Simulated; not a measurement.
## Structure search for ZrTiS₃

These are results of DFT PBE, scalar-relativistic, plane waves, PAW, not measurements. Settings: cutoff 420 eV, Γ-centred meshes spaced at most about 0.3 Å⁻¹, and about 0.25 Å⁻¹ or finer for metals (2π included), Gaussian smearing. Spin is collinear in cells that carry moments; the others ran without spin or lost their moments.

The zero of energy is the elements' standard structures at the same level; no fitted shifts are applied.

Temperature and zero-point effects are left out. The comparison covers the computed candidates alone. The reference form of S is held partly by dispersion forces, which this level lacks. Another magnetic order may lie lower.

Invented guesses were relaxed alike, and ends that match in structure, energy and magnetic state were merged. ΔE counts from the first row. Coordination counts S atoms around Ti and Zr (those within 1.25 times the shortest such distance or 1.15 times the sum of covalent radii; the shortest distance is added where it is long for a bond). The ends were matched against large subsets of the Crystallography Open Database and the Materials Project, so a missing match doesn't prove that a structure is unreported.

| # | reached from | type and space group | atoms | Å³/atom | coordination | ΔE (meV/atom) | gap on mesh (eV) | moments | in databases |
| --- | --- | --- | --- | --- | --- | --- | --- | --- | --- |
| 1 | a relaxed cell, shaken at random and relaxed again | Ama2 (No. 40) | 10 | 18.0 | Zr 6, Ti 6 | 0 | 0.00 | none | no match |
| 2 | VPbO3 type (P4mm) | P4mm (No. 99) | 5 | 22.2 | Zr 4, Ti 5 | 316 | 0.00 | parallel, 0.8 μB | no match |
| 3 | Ba3SbN type (Pm-3m) | cubic perovskite, Pm-3m (No. 221) | 5 | 19.8 | Zr 12, Ti 6 | 656 | 0.00 | parallel, 1.0 μB | no match |
| 4 | KPdF3 type (Pm-3m) | cubic perovskite, Pm-3m (No. 221) | 5 | 19.6 | Zr 12, Ti 6 | 669 | 0.00 | none | no match |
| 5 | ZnAgF3 type (Pm-3m) | cubic perovskite, Pm-3m (No. 221) | 5 | 24.1 | Zr 6, Ti 12 from 3.5 Å | 776 | 0.00 | parallel, 1.9 μB | no match |
| 6 | random cell | P4/mmm (No. 123) | 5 | 22.9 | Zr 2, Ti 4 | 1359 | 0.00 | none | no match |

The lowest: Space group Ama2 (No. 40), orthorhombic, a = 7.974 Å, b = 7.454 Å, c = 6.061 Å. Zr has 6 S at 2.57–2.69 Å, 2 S at 3.22 Å and 2 Ti at 3.42 Å; Ti has 4 S at 2.37–2.45 Å, 2 S at 2.61 Å and 2 Zr at 3.42 Å; S on a site of symmetry 1 is surrounded by 1 Ti at 2.45 Å, 1 Ti at 2.61 Å and 2 Zr at 2.64–2.69 Å; around S on a site of symmetry m lie 2 Ti at 2.37 Å and 2 Zr at 2.57–2.58 Å. Its energy over the elements is −1.30 eV/atom. Whether it is stable depends on the other phases of the system, which aren't compared here. An observed structure of this formula, if there is one, may be missing.

```
CELL_PARAMETERS angstrom
7.97376 0.00000 0.00000
0.00000 3.72677 3.03071
0.00000 -3.72677 3.03071
ATOMIC_POSITIONS crystal
Zr 0.75000 0.44900 0.62199
Zr 0.25000 0.62199 0.44900
Ti 0.00000 0.98087 0.98087
Ti 0.50000 0.98087 0.98087
S 0.56052 0.84480 0.47055
S 0.93948 0.84480 0.47055
S 0.43948 0.47055 0.84480
S 0.06052 0.47055 0.84480
S 0.75000 0.25081 0.08323
S 0.25000 0.08323 0.25081
```

The second: Space group P4mm (No. 99), tetragonal, a = 4.295 Å, c = 6.026 Å. Zr has 4 S at 2.59 Å; Ti has 5 S at 2.31–2.41 Å; S on a site of symmetry 2mm is surrounded by 2 Ti at 2.41 Å and 2 Zr at 2.59 Å; S on a site of symmetry 4mm is surrounded by 1 Ti at 2.31 Å. Counting S atoms around Ti and Zr, the first has Zr 6, Ti 6 and the second has Zr 4, Ti 5. Shaken at random and relaxed again, row 4 falls into row 1, 0.67 eV/atom lower, so it is a saddle point or a shallow minimum. Cells without such a test can be saddle points.

```
CELL_PARAMETERS angstrom
4.29452 0.00000 0.00000
0.00000 4.29452 0.00000
0.00000 0.00000 6.02601
ATOMIC_POSITIONS crystal
Zr 0.50000 0.50000 0.59536
Ti 0.00000 0.00000 0.01933
S 0.50000 0.00000 0.83621
S 0.00000 0.50000 0.83621
S 0.00000 0.00000 0.40289
```

Some structure types and database cells were kept out of the candidates from the start, so a known form may be missing.
